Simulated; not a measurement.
# Guessed and relaxed cells of KNaHCl

The cell of KNaHCl is invented: species swapped into a database cell of LaCeNiPt (Amm2, No. 38), with Na on the La sites, K on the Ce sites, Cl on the Ni sites and H on the Pt sites. Its size is a rough estimate.

start.xyz

```xyz
4
Lattice="4.4915 0.0000 0.0000 0.0000 1.9536 5.7004 0.0000 -1.9536 5.7004" Properties=species:S:1:pos:R:3 pbc="T T T"
K     0.0000    0.0000    9.9366
Na    2.2458    0.0000    1.5798
H     2.2458    0.0000    4.6953
Cl    0.0000    0.0000    6.5898
```

The calculation used DFT PBE, scalar-relativistic, plane waves, PAW. Cutoff 420 eV, Gaussian smearing, Γ-centred meshes. Cell and atoms relax first on a coarse mesh, the cell is then made exact in the group found at 0.06 to 0.08 Å, and last on a converged mesh; the steps can't lower the symmetry of their start. No spin polarisation.

end.xyz

```xyz
4
Lattice="3.9339 0.0000 0.0000 0.0000 1.8876 6.4229 0.0000 -1.8876 6.4229" Properties=species:S:1:pos:R:3 pbc="T T T"
K     0.0000    0.0000   11.4144
Na    1.9670    0.0000    2.1536
H     1.9670    0.0000    4.3282
Cl    0.0000    0.0000    7.7952
```

The symmetry stays Amm2 (No. 38). The volume per atom shrinks by 4.6 %, from 25.0 to 23.8 Å³. The shortest distance goes from 2.94 Å (H–Cl) to 2.17 Å (Na–H).

```json
{
  "Volume per atom": "23.85 Å³",
  "Density": "1.72 g/cm³",
  "Energy over the elements": "−1.015 eV/atom",
  "Gap on the 6×6×6 mesh of the 4-atom cell": "3.47 eV"
}
```

Energies over the elements count from the elements' standard structures at the same level (Cl₂, H₂ as molecules), with no fitted energy shifts.

The last run used Gaussian smearing of 0.02 eV. Kohn–Sham gaps at this level usually fall short of measured ones. With hydrogen, zero-point motion can shift formation energies by some tens of meV/atom. A structure relaxed within its symmetry needn't be a true minimum. Another cell of the same search, in Pmmn, lies 35 meV/atom lower, so this cell isn't the stable form at this level.

Cost: 3 of the runs behind this (PBE cell relaxation; inputs of 4 to 8 atoms) needed 26 to 60 s of wall time each, on one thread of Arm Neoverse V1. Launch command: `dft run input.yaml --threads 1 --pin off --max-ram 2560MiB --backend cpu --events-out ev --progress --plain --runs-dir out`. The hosts were shared, so the times are rough. The program was a development build.
